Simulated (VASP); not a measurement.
# ZnS (P6_3mc) in VASP: notebook, part 2 of 2

VASP 6.6.1. The steps go on from the part before.

### Step 3. Single point, PBE

This run uses another cell than the first one, of 19.60 Å³/atom.

File INCAR:

```
PREC = Accurate
ENCUT = 520
EDIFF = 1E-7
ISMEAR = 0
SIGMA = 0.1
LREAL = F
LASPH = T
NELM = 100
ALGO = Normal
ISIF = 2
LWAVE = F
LCHARG = F
GGA = PE
NBANDS = 26
```

File KPOINTS:

```
regular mesh
0
Gamma
  8 8 5
```

File POSCAR:

```
ZnS
1.0
    3.8110000000      0.0000000000      0.0000000000
   -1.9055000000      3.3004228138      0.0000000000
    0.0000000000      0.0000000000      6.2340000000
Zn S
2 2
Direct
    0.6666666667      0.3333333333      0.5000000000
    0.3333333333      0.6666666667      0.0000000000
    0.6666666667      0.3333333333      0.8850000000
    0.3333333333      0.6666666667      0.3850000000
```

Potentials or basis: VASP PAW PBE potentials, release 64 (Zn, S).

Started as:

```bash
> cat potpaw_PBE.64/Zn/POTCAR potpaw_PBE.64/S/POTCAR > POTCAR
> mpirun -np 1 vasp_std > vasp.out
```

OUTCAR:

```text
PREC = Accurate
   ENCUT = 520
   EDIFF = 1E-7
   ISMEAR = 0
   LREAL = F
   LASPH = T
   NELM = 100
   ISIF = 2
   GGA = PE

 ion  position               nearest neighbor table
   1  0.667  0.333  0.500-   4 2.31   4 2.31   4 2.31   3 2.40
   2  0.333  0.667  0.000-   3 2.31   3 2.31   3 2.31   4 2.40
   3  0.667  0.333  0.885-   2 2.31   2 2.31   2 2.31   1 2.40
   4  0.333  0.667  0.385-   1 2.31   1 2.31   1 2.31   2 2.40

  LATTYP: Found a hexagonal cell.
 ALAT       =     3.8110000000
 C/A-ratio  =     1.6357911309

  Lattice vectors:

 A1 = (   3.8110000000,   0.0000000000,   0.0000000000)
 A2 = (  -1.9055000000,   3.3004228138,   0.0000000000)
 A3 = (   0.0000000000,   0.0000000000,   6.2340000000)

Analysis of symmetry for initial positions (statically):
=====================================================================
 Subroutine PRICEL returns:
 Original cell was already a primitive cell.

 Routine SETGRP: Setting up the symmetry group for a
 hexagonal supercell.

 Subroutine GETGRP returns: Found 12 space group operations
 (whereof  6 operations were pure point group operations)
 out of a pool of 24 trial point group operations.

The static configuration has the point symmetry C_3v.
 The point group associated with its full space group is C_6v.

Analysis of symmetry for dynamics (positions and initial velocities):
=====================================================================
 Subroutine PRICEL returns:
 Original cell was already a primitive cell.

 Routine SETGRP: Setting up the symmetry group for a
 hexagonal supercell.

 Subroutine GETGRP returns: Found 12 space group operations
 (whereof  6 operations were pure point group operations)
 out of a pool of 24 trial point group operations.

The dynamic configuration has the point symmetry C_3v.
 The point group associated with its full space group is C_6v.

 Subroutine INISYM returns: Found 12 space group operations
 (whereof  6 operations are pure point group operations),
[... 119 lines left out ...]
     AMIX     =   0.40;   BMIX     =  1.00
     AMIX_MAG =   1.60;   BMIX_MAG =  1.00
  volume/ion in A,a.u.               =      19.60       132.29
  Fermi-wavevector in a.u.,A,eV,Ry     =   1.262943  2.386617 21.701647  1.595026
  Thomas-Fermi vector in A             =   2.396326
   LORBIT       =      0    0 simple, 1 ext, 2 COOP (PROOUT), +10 PAW based schemes
   GGA     = PE    functional components
   LHFCALC =     F    Hartree Fock is set to
   AEXX    =    0.0000 exact exchange contribution
   IVDW    =     0    specifies the selected vdW correction
   LEPSILON=     F    determine dielectric tensor
   LRPA    =     F    only Hartree local field effects (RPA)
 non-spin polarized calculation
 Gauss-broadening in eV      SIGMA  =   0.10
  energy-cutoff  :      520.00
  volume of cell :       78.41
 maximum number of plane-waves:      2128
   NGX = 15   NGY = 15   NGZ = 23

 number of electron      35.9999977 magnetization

 Free energy of the ion-electron system (eV)
  ---------------------------------------------------
  ext. energy  EPLUGINS =         0.00000000
  ---------------------------------------------------
  free energy    TOTEN  =       -13.65381207 eV

  energy without entropy =      -13.65381207  energy(sigma->0) =      -13.65381207

 E-fermi :   2.6020     XC(G=0):  -9.6512

 val. band max:        2.1625432845   @ k =   0.0000   0.0000   0.0000
 cond. band min:       4.4157312034   @ k =   0.0000   0.0000   0.0000
 fundamental gap:      2.2531879189
 Fermi energy:         2.6020468251

 k-point     1 :       0.0000    0.0000    0.0000
  band No.  band energies     occupation
      1     -11.0311      2.00000
      2     -10.1080      2.00000
      3      -4.2064      2.00000
      4      -4.2064      2.00000
      5      -4.1421      2.00000
      6      -4.1421      2.00000
[... 685 lines left out ...]
     25      11.2379      0.00000
     26      11.5780      0.00000

 [... further k-points ...]

------------------------ aborting loop because EDIFF is reached ----------------------------------------

  FORCE on cell =-STRESS in cart. coord.  units (eV):
  Direction    XX          YY          ZZ          XY          YZ          ZX
  --------------------------------------------------------------------------------------
  -------------------------------------------------------------------------------------
  Total        1.5571607      1.5571607      0.5490412      0.0000000      0.0000000      0.0000000
  in kB       31.8176936     31.8176936     11.2186384      0.0000000      0.0000000      0.0000000
  external PRESSURE =      24.9513419 kB  Pullay stress =       0.0000000 kB

 VOLUME and BASIS-vectors are now :
 -----------------------------------------------------------------------------
  energy-cutoff  :      520.00
  volume of cell :       78.41
      direct lattice vectors                 reciprocal lattice vectors
     3.811000000  0.000000000  0.000000000     0.262398321  0.151495741  0.000000000
    -1.905500000  3.300422814  0.000000000     0.000000000  0.302991482  0.000000000
     0.000000000  0.000000000  6.234000000     0.000000000  0.000000000  0.160410651

 POSITION                                       TOTAL-FORCE (eV/Angst)
 -----------------------------------------------------------------------------------
      1.90550      1.10014      3.11700         0.000000     -0.000000      0.322747
     -0.00000      2.20028      0.00000        -0.000000      0.000000      0.322747
      1.90550      1.10014      5.51709        -0.000000     -0.000000     -0.322747
     -0.00000      2.20028      2.40009         0.000000     -0.000000     -0.322747
 -----------------------------------------------------------------------------------
    total drift:                               -0.000000     -0.000000      0.000431

  FREE ENERGIE OF THE ION-ELECTRON SYSTEM (eV)
  ---------------------------------------------------
  free  energy   TOTEN  =       -13.6538120706 eV

  energy  without entropy=      -13.6538120706  energy(sigma->0) =      -13.65381207
```

OSZICAR:

```text
N       E                     dE             d eps       ncg     rms          rms(c)
DAV:   1     0.247318982501E+03    0.24732E+03   -0.16945E+04  1560   0.166E+03
DAV:   2     0.103220183731E+02   -0.23700E+03   -0.22663E+03  1592   0.354E+02
DAV:   3    -0.139324440594E+02   -0.24254E+02   -0.24011E+02  1922   0.112E+02
DAV:   4    -0.145041054237E+02   -0.57166E+00   -0.57036E+00  1780   0.173E+01
DAV:   5    -0.145130211302E+02   -0.89157E-02   -0.89134E-02  1938   0.213E+00    0.992E+00
DAV:   6    -0.136638849938E+02    0.84914E+00   -0.16498E+00  2356   0.372E+01    0.762E+00
DAV:   7    -0.136596136948E+02    0.42713E-02   -0.12476E+00  1668   0.655E+00    0.346E+00
DAV:   8    -0.136529690080E+02    0.66447E-02   -0.35292E-02  1892   0.178E+00    0.978E-01
DAV:   9    -0.136534470892E+02   -0.47808E-03   -0.93281E-03  2108   0.131E+00    0.231E-01
DAV:  10    -0.136535906783E+02   -0.14359E-03   -0.59952E-04  1828   0.338E-01    0.944E-02
DAV:  11    -0.136538087261E+02   -0.21805E-03   -0.33846E-04  1618   0.124E-01    0.536E-02
DAV:  12    -0.136538085936E+02    0.13249E-06   -0.14973E-05  1952   0.427E-02    0.107E-02
DAV:  13    -0.136538120031E+02   -0.34095E-05   -0.58642E-06  1626   0.180E-02    0.243E-03
DAV:  14    -0.136538120706E+02   -0.67526E-07   -0.61458E-07  1926   0.161E-02
   1 F= -.13653812E+02 E0= -.13653812E+02  d E =-.130657E-11
```

It took 21 s on 1 thread of Intel Xeon 6975P-C (Granite Rapids), shared host; peak memory 0.2 GiB.

Results:

```
Free energy            : -13.6538 eV
Pressure               : 2.5 GPa
Largest force          : 0.323 eV/Å
Band gap on the k mesh : 2.25 eV
```

Forces in eV/Å, atoms in the order of the input:
```
Zn   0.000  0.000  0.323
Zn   0.000  0.000  0.323
S    0.000  0.000 -0.323
S    0.000  0.000 -0.323
```

Stress tensor (GPa, compression positive):
```
3.18 0.00 0.00
0.00 3.18 0.00
0.00 0.00 1.12
```

### Step 4. Relaxation of cell and atoms, RPBE+D3(BJ)

This run uses another cell than the first one, of 19.60 Å³/atom.

File INCAR:

```
PREC = Accurate
ENCUT = 600
EDIFF = 1E-7
ISMEAR = 0
SIGMA = 0.01
LREAL = False
LASPH = True
NELM = 80
ALGO = Normal
ISIF = 3
LWAVE = False
LCHARG = False
GGA = RP
IVDW = 12
IBRION = 2
NSW = 60
EDIFFG = -0.01
```

KPOINTS is that of step 3.

POSCAR is that of step 3.

Potentials or basis: VASP PAW PBE potentials, release 64 (Zn, S).

Started as:

```bash
> cat potpaw_PBE.64/Zn/POTCAR potpaw_PBE.64/S/POTCAR > POTCAR
> mpirun -np 1 vasp_std > vasp.out
```

OUTCAR:

```text
PREC = Accurate
   ENCUT = 600
   EDIFF = 1E-7
   ISMEAR = 0
   LREAL = False
   LASPH = True
   NELM = 80
   ISIF = 3
   GGA = RP
   IVDW = 12
   IBRION = 2
   NSW = 60
   EDIFFG = -0.01
 IVDW          = 12

 ion  position               nearest neighbor table
   1  0.667  0.333  0.500-   4 2.31   4 2.31   4 2.31   3 2.40
   2  0.333  0.667  0.000-   3 2.31   3 2.31   3 2.31   4 2.40
   3  0.667  0.333  0.885-   2 2.31   2 2.31   2 2.31   1 2.40
   4  0.333  0.667  0.385-   1 2.31   1 2.31   1 2.31   2 2.40

  LATTYP: Found a hexagonal cell.
 ALAT       =     3.8110000000
 C/A-ratio  =     1.6357911309

  Lattice vectors:

 A1 = (   3.8110000000,   0.0000000000,   0.0000000000)
 A2 = (  -1.9055000000,   3.3004228138,   0.0000000000)
 A3 = (   0.0000000000,   0.0000000000,   6.2340000000)

Analysis of symmetry for initial positions (statically):
[... 308 lines left out ...]
 number of electron      35.9999999 magnetization

------------------------ aborting loop because EDIFF is reached ----------------------------------------
[... 79 lines left out ...]
--------------------------------------- Ionic step       10  -------------------------------------------

 number of electron      35.9999998 magnetization

 Free energy of the ion-electron system (eV)
  ---------------------------------------------------
  ext. energy  EPLUGINS =         0.00000000
  ---------------------------------------------------
  free energy    TOTEN  =       -12.02039183 eV

  energy without entropy =      -12.02039183  energy(sigma->0) =      -12.02039183

 E-fermi :   3.1177     XC(G=0):  -9.8134

 val. band max:        3.0383095136   @ k =   0.0000   0.0000   0.0000
 cond. band min:       5.7783324103   @ k =   0.0000   0.0000   0.0000
 fundamental gap:      2.7400228967
 Fermi energy:         3.1176669454

 k-point     1 :       0.0000    0.0000    0.0000
  band No.  band energies     occupation
      1     -10.7218      2.00000
      2      -9.6374      2.00000
      3      -3.6213      2.00000
      4      -3.6075      2.00000
      5      -3.6075      2.00000
      6      -3.5117      2.00000
[... 589 lines left out ...]
     21       8.3986      0.00000
     22       8.9558      0.00000

 [... further k-points ...]

------------------------ aborting loop because EDIFF is reached ----------------------------------------

 Edisp (eV)   -4.89614

 E8    (eV) :    -2.7900
[... 27 lines left out ...]
  FREE ENERGIE OF THE ION-ELECTRON SYSTEM (eV)
  ---------------------------------------------------
  free  energy   TOTEN  =       -16.9165291175 eV

  energy  without entropy=      -16.9165291175  energy(sigma->0) =      -16.91652912

 reached required accuracy - stopping structural energy minimisation
```

OSZICAR:

```text
N       E                     dE             d eps       ncg     rms          rms(c)
DAV:   1     0.251553278291E+03    0.25155E+03   -0.19123E+04  1320   0.219E+03
[... 106 lines left out ...]
DAV:   2    -0.120204455011E+02    0.33631E-03   -0.14947E-03  1512   0.101E+00    0.629E-02
DAV:   3    -0.120204033570E+02    0.42144E-04   -0.72628E-05  1500   0.721E-02    0.298E-02
DAV:   4    -0.120203922933E+02    0.11064E-04   -0.12873E-05  1506   0.269E-02    0.171E-02
DAV:   5    -0.120203918509E+02    0.44239E-06   -0.22472E-06  2036   0.305E-02    0.404E-03
DAV:   6    -0.120203920595E+02   -0.20857E-06   -0.15545E-06  1446   0.146E-02    0.135E-03
DAV:   7    -0.120203918292E+02    0.23028E-06   -0.20768E-07   690   0.476E-03    0.146E-03
DAV:   8    -0.120203918284E+02    0.80627E-09   -0.58387E-08   666   0.422E-03
  10 F= -.16916529E+02 E0= -.16916529E+02  d E =-.271320E-04
```

CONTCAR:

```text
ZnS
   1.00000000000000
     3.7150209150704137   -0.0000000000000000    0.0000000000000000
    -1.8575104575352068    3.2173024880206791    0.0000000000000000
     0.0000000000000000   -0.0000000000000000    6.0794921112218159
  Zn              S
     2     2
Direct
     0.6666666667000030    0.3333333332999970    0.5050743191816606
     0.3333333332999970    0.6666666667000030    0.0050743191816605
     0.6666666667000030    0.3333333332999970    0.8799256808183374
     0.3333333332999970    0.6666666667000030    0.3799256808183376

  0.00000000E+00  0.00000000E+00  0.00000000E+00
  0.00000000E+00  0.00000000E+00  0.00000000E+00
  0.00000000E+00  0.00000000E+00  0.00000000E+00
  0.00000000E+00  0.00000000E+00  0.00000000E+00
```

Run time: 3 min. Hardware: 1 thread of Intel Xeon 6975P-C (Granite Rapids), shared host; peak memory 0.24 GiB.

Results:

```
Free energy                           : -16.9165 eV
Relaxed volume                        : 18.17 Å³/atom
Relaxed cell                          : a = 3.715 Å, b = 3.715 Å, c = 6.079 Å, α = 90.00°, β = 90.00°, γ = 120.00°
Space group after relaxing (to 0.1 Å) : P6_3mc (No. 186)
Energy gained by relaxing             : 31.4 meV/atom
Ionic steps                           : 10
Pressure after relaxing               : 0.0 GPa
Band gap on the k mesh                : 2.74 eV
Dispersion energy per atom            : -1.224 eV
```

The path:
```tsv
step	energy change (eV)	largest force (eV/Å)	pressure (GPa)	volume (Å³)
1	0.0000	0.3359	-5.29	78.41
2	-0.1145	0.0276	1.72	71.29
3	-0.1215	0.1125	0.19	72.55
4	-0.1215	0.1194	0.03	72.66
5	-0.1230	0.0356	-0.13	72.80
6	-0.1231	0.0105	-0.15	72.83
7	-0.1245	0.0068	-0.05	72.76
8	-0.1257	0.0029	0.11	72.59
9	-0.1257	0.0052	-0.08	72.74
10	-0.1257	0.0011	0.01	72.66
```

Final structure:
```xyz
4
Lattice="3.7150 0.0000 0.0000 -1.8575 3.2173 0.0000 0.0000 0.0000 6.0795" Properties=species:S:1:pos:R:3 pbc="T T T"
Zn    1.8575    1.0724    3.0706
Zn    0.0000    2.1449    0.0308
S     1.8575    1.0724    5.3495
S     0.0000    2.1449    2.3098
```

Caveat: the dispersion term is far too large for a dense solid, which distorts pressure and volume; the PAW data sets were made with another functional, which shifts forces and pressure a little.

### Step 5. Overview

```tsv
task	level	cell	cutoff (eV)	smearing	gap on the mesh (eV)	pressure (GPa)
single point	RPBE+D3(BJ)	a = 3.712, b = 3.712, c = 6.076 Å, angles 90.0, 90.0, 120.0°, 4 atoms, atomic positions A	520	gaussian 0.01 eV	2.75	0.2
single point	PBE	a = 3.811, b = 3.811, c = 6.234 Å, angles 90.0, 90.0, 120.0°, 4 atoms, atomic positions B	520	gaussian 0.1 eV	2.25	2.5
relaxation of cell and atoms	RPBE+D3(BJ)	relaxed from a = 3.811, b = 3.811, c = 6.234 Å, angles 90.0, 90.0, 120.0°, 4 atoms, atomic positions B	600	gaussian 0.01 eV	2.74	0.0
```

Alike in all rows: potentials or basis VASP PAW PBE potentials, release 64 (Zn, S); no spin polarisation; k mesh 8 × 8 × 5.

Caveats: the dispersion term is far too large for a dense solid, which distorts pressure and volume (at least some runs); the PAW data sets were made with another functional, which shifts forces and pressure a little (at least some runs).

Absolute energies hang on the potentials; compare differences alone.

### Step 6. Against experiment

Step 2. Against the measured gap of ZnS, 3.911 eV (direct; 4 K; a printed reference work, monograph), the calculated 2.75 eV is off by -1.16 eV. The value is that of RPBE+D3(BJ), without temperature or zero-point motion. Semilocal functionals fall short of measured gaps as a rule.
